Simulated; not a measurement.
**Notes on K$_{2}$ZnTe$_{2}$**

```yaml
crystal:
  lattice:
    - [0.00000, 0.00000, 6.99404]
    - [7.60969, 0.00000, 0.00000]
    - [3.80485, 7.17670, -3.49702]
  atoms:
    - { symbol: Te, position: [0.89110, 0.31000, 0.78220] }
    - { symbol: Te, position: [0.10890, 0.69000, 0.21780] }
    - { symbol: Te, position: [0.60890, 0.09220, 0.21780] }
    - { symbol: Te, position: [0.39110, 0.90780, 0.78220] }
    - { symbol: K, position: [0.14450, 0.18350, 0.28900] }
    - { symbol: K, position: [0.85550, 0.81650, 0.71100] }
    - { symbol: K, position: [0.35550, 0.47250, 0.71100] }
    - { symbol: K, position: [0.64450, 0.52750, 0.28900] }
    - { symbol: Zn, position: [0.25000, 0.00000, 0.00000] }
    - { symbol: Zn, position: [0.75000, 0.00000, 0.00000] }
```

Single point with r2SCAN, no spin polarisation. Cutoff 500 eV, PAW datasets, 4×4×4 Γ-centred k mesh, fermi-dirac filling (width 0.1 eV).

(1) What does the stress say?

(2) Is there a gap, and of what kind?

(3) What is the character of the valence top and the conduction bottom?

(4) Which element gives electrons and which takes them?

(5) Where is the largest force?

(6) What is the formation energy?

(7) What do density and ELF say about some of the short contacts?

Origin: a known structure type with other elements, at an estimated volume, so it need not be a known compound. Caveats: no spin-orbit coupling, which can shift this gap by tenths of an eV.

## Answers

(1) The pressure is -1.9 GPa (compression positive), so with the atoms held at these fractions the cell would first shrink.

(2) The gap is 2.31 eV, indirect (the least direct gap found is 2.36 eV).

(3) Within 0.7 eV of the edges, the states project mainly on Te p (94 %) below the gap and on Zn s (45 %), Te p (29 %) and K s (12 %) above it.

(4) Bader charges in e: K +0.82, Zn +0.57, Te -1.10. In the mean K gives up most and Te takes most.

(5) The largest is on Te3 (and as large on other atoms): 0.70 eV/Å, components (-0.49, -0.50, 0.00). It makes 39° with the line to a nearest neighbour, Zn9 at 2.80 Å, pointing towards it.

(6) -1.02 eV an atom against the elements' usual phases (free molecules for gases, crystals otherwise, with no correction for O₂ or N₂), so it is bound against them; other compounds may still compete. Relaxing would lower it.

(7) Te–Zn at 2.80 Å: least valence density 0.28 e/Å³ and ELF 0.34 there. K–Te at 3.55 Å: least valence density 0.07 e/Å³ and ELF 0.04 there, a closed-shell (ionic or weak) contact. K–Zn at 3.69 Å: least valence density 0.03 e/Å³ and ELF 0.02 there, so no covalent bond. Both are smooth PAW fields, read partly inside the augmentation spheres.

Cost: the run behind this (10 atoms in its input) needed 4.5 min (wall time) on one thread (processor not recorded). The program was a development build.
